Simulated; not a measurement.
Input

```yaml
crystal:
  lattice:
    - [1.9036109523, 1.0990502958, 3.6081612956]
    - [-1.9036109523, 1.0990502958, 3.6081612956]
    - [0.0, -2.1981005915, 3.6081612956]
  atoms:
    - { symbol: As, position: [0.7737100447, 0.7737100447, 0.7737100447] }
    - { symbol: As, position: [0.2262899553, 0.2262899553, 0.2262899553] }
hamiltonian:
  xc: pbe
  pseudopotentials:
    kind: paw
    paw:
      As: "pseudopotentials/As.paw"
basis:
  ecutwfc: 420
  fft_grid_basis: typed
kpoints:
  mp_grid: { grid: [10, 10, 10], shift: [0, 0, 0] }
magnetization:
  spin_polarized: false
scf:
  occupations: { method: cold, width: 0.1 }
  lower_state_search: "off"
output:
  stress: true
```

Terminal output

```
Engine: dft, x86_64-unknown-linux-gnu
Pseudopotentials: kind: paw
Pseudopotential: As, paw, valence charge 15, recommended cutoff 420 eV (normal) 
Functional definition: PBE
  parameter kappa = 0.804
  parameter beta = 0.06672455060314922
  exchange = pbe_x(kappa = kappa, mu = beta*pi^2/3)
  correlation = pbe_c(beta = beta)
Crystal: 2 atoms, lattice volume = 45.293 Å³
Basis set: ecut = 420 eV, 901 PW (Γ)
Bands: 19, of which v1, the nominal top of the filled ones, is band 15 counted from 1 (14 counted from 0)
Symmetry: 12 space group operations
Space group: R-3m (ITA 166), of the structure as read, at distance tolerance 3.6e-5 Å
k-points: 116 of 1000
Non-local potential: As, projectors of the file, l = 0: 2, l = 1: 2, l = 2: 3, l = 3: 1
PAW form: soft (Blöchl's): semilocal exchange-correlation on the pseudo side does not see the compensation charge
PAW one-centre angular grid: As, 590 points (default); XC on 64 Gauss nodes
Initial density: superposition of atomic densities (neutral atoms: chi_scale 0, normalization atom), corrected by the library's trained network
Initial wavefunctions: pseudopotential atomic-orbital guess
Functional: x = pbe(κ = 0.804, μ = 0.2195149727645171), c = pbe(β = 0.06672455060314922)
SCF iter   1: F=—  HF=-9712.276747 eV  |F-HF|=—  |Δ(HF+E_count)|=         —  Δρ=1.47e-3  dr2=8.72e-4  ethr=1.77e-3  ⟨swp⟩=5.4  Hψ=10143  notcnv=0
SCF iter   2: F=—  HF=-9712.276765 eV  |F-HF|=—  |Δ(HF+E_count)|=   1.83e-5  S|Δr|=    0.00e0  Δρ=8.79e-4  dr2=3.01e-4  ethr=2.91e-6  ⟨swp⟩=2.0  Hψ=4484  notcnv=0
SCF iter   3: F=—  HF=-9712.276891 eV  |F-HF|=—  |Δ(HF+E_count)|=   1.26e-4  S|Δr|=    0.00e0  Δρ=2.85e-4  dr2=4.28e-5  ethr=1.00e-6  ⟨swp⟩=2.0  Hψ=3947  notcnv=0
SCF iter   4: F=—  HF=-9712.276890 eV  |F-HF|=—  |Δ(HF+E_count)|=   1.61e-6  S|Δr|=    0.00e0  Δρ=1.10e-4  dr2=6.39e-6  ethr=1.43e-7  ⟨swp⟩=2.0  Hψ=3947  notcnv=0
SCF iter   5: F=—  HF=-9712.276889 eV  |F-HF|=—  |Δ(HF+E_count)|=   7.83e-7  S|Δr|=    0.00e0  Δρ=3.98e-5  dr2=9.20e-7  ethr=2.13e-8  ⟨swp⟩=2.0  Hψ=3947  notcnv=0
SCF iter   6: F=—  HF=-9712.276888 eV  |F-HF|=—  |Δ(HF+E_count)|=   9.53e-7  S|Δr|=    0.00e0  Δρ=1.72e-5  dr2=1.72e-7  ethr=3.07e-9  ⟨swp⟩=2.0  Hψ=3947  notcnv=0
SCF iter   7: F=-9712.276888 eV  HF=-9712.276888 eV  |F-HF|=1.17e-8  |Δ(HF+E_count)|=   6.33e-9  S|Δr|=    0.00e0  Δρ=4.58e-6  dr2=1.30e-8  ethr=3.33e-10  ⟨swp⟩=4.0  Hψ=7812  notcnv=0
SCF 1 converged in 7 iterations: F = -9712.276888 eV  dr2 = 1.30e-8
SCF converged after 7 iterations
Stability not checked: this state was not tested for a lower state beside it, because cold or Methfessel-Paxton smearing, or corrected tetrahedra, fill the levels in a way that the test cannot read (fill_not_monotonic; see scf.lower_state_search)
Free energy (F): -9712.276888 eV
Harris-Foulkes:  -9712.276888 eV  (|F-HF|=1.17e-8)
Internal energy: -9712.276583 eV  (E = F + TS)
E sigma→0 (E₀):  -9712.276786 eV
Entropy (-TS):   -0.000305 eV (-0.153 meV/atom)
Fermi energy:    10.035234 eV
--- Per-component energies (eV) ---
  E_band       = -487.718641
  E_kinetic    = 203.971172
  E_local      = -3433.674063  (includes V_loc(G=0)·N_el)
  E_nonlocal   = -1341.527068
  E_hartree    = 1887.593934
  E_xc         = -158.033762
  E_vxc        = -157.835981  (∫ρ·V_xc dr)
  E_paw        = -3669.047877  (= ΣΔE_a)
  E_vpaw       = 466.155974  (= ΣTr[D̂ρ^β])
  E_aug_tail   = 0.000017  (compensation charges beyond the density's cutoff)
  E_ewald      = -3201.558935
  E_smearing   = -0.000305  (= −TS)
  E_closure    = 0.000000  (closes the sum)
  Σ components = -9712.276888   (vs F -9712.276888, Δ=0.00e0)
--- Stress (GPa, compression-positive) ---
        0.024537      -0.000000      -0.000000
        0.000000       0.024537      -0.000000
       -0.000000      -0.000000      -0.057231
  P = ⅓ Tr σ = -0.0027 GPa (-0.027 kbar)
```

Command:

```sh
dft run input.yaml --threads 1 --pin off --max-ram 3584MiB --backend cpu --events-out ev --progress --plain --runs-dir out
```

On 1 thread of Intel(R) Xeon(R) Platinum 8259CL CPU @ 2.50GHz (Skylake/Cascade Lake) (shared host) this took about 6.7 s of wall time and 6.7 s of CPU time.
